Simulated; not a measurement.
**Structure relaxation of Y₃Zr**

The calculation used DFT PBE, scalar-relativistic, plane waves, PAW. Cutoff 420 eV, Γ-centred k mesh, Gaussian smearing, no spin polarisation in the final step.

The start puts Y₃Zr on the A15 structure type (Pm-3n, No. 223), with Zr in place of Si, Y in place of Cr, at a guessed volume.

```xyz
8
Lattice="5.8460 0.0000 0.0000 0.0000 5.8460 0.0000 0.0000 0.0000 5.8460" Properties=species:S:1:pos:R:3 pbc="T T T"
Y     0.0000    2.9230    1.4615
Y     0.0000    2.9230    4.3845
Y     1.4615    0.0000    2.9230
Y     4.3845    0.0000    2.9230
Y     2.9230    4.3845    0.0000
Y     2.9230    1.4615    0.0000
Zr    0.0000    0.0000    0.0000
Zr    2.9230    2.9230    2.9230
```

Cell and atoms relax at zero pressure; the relaxation can't lower the symmetry of the start. After a coarse first stage the cell is made exact in the group found at 0.06 Å.

Energies over the elements count from the elements' standard structures at the same level, with no empirical corrections.

Problem. Describe the relaxed structure.

Solution. It keeps Pm-3n (No. 223). The result has the A15 structure. Conventional cell: a = 6.242 Å. Y is coordinated by 2 Y at 3.12 Å, 4 Zr at 3.49 Å and 8 Y at 3.82 Å; around Zr lie 12 Y at 3.49 Å.

```cif
data_structure
_symmetry_space_group_name_H-M 'Pm-3n'
_symmetry_Int_Tables_number 223
_cell_length_a 6.2420
_cell_length_b 6.2420
_cell_length_c 6.2420
_cell_angle_alpha 90.000
_cell_angle_beta 90.000
_cell_angle_gamma 90.000
_cell_volume 243.20
loop_
_atom_site_label
_atom_site_type_symbol
_atom_site_symmetry_multiplicity
_atom_site_Wyckoff_symbol
_atom_site_fract_x
_atom_site_fract_y
_atom_site_fract_z
_atom_site_occupancy
Y1 Y 6 c 0.00000 0.50000 0.25000 1
Zr1 Zr 2 a 0.00000 0.00000 0.00000 1
```

Problem. What are its volume, energy, density and gap?

Solution. The volume per atom is 30.40 Å³. The density is 4.89 g/cm³ and the energy over the elements is 0.33 eV/atom. The gap on the 6×6×6 mesh is 0 eV (a metal).

The final run used a 6×6×6 mesh on its 8-atom cell and 0.10 eV smearing. For metals, differences of a few meV/atom aren't resolved. A structure relaxed within its symmetry needn't be a true minimum. The steps took roughly 2.1 core-minutes in all.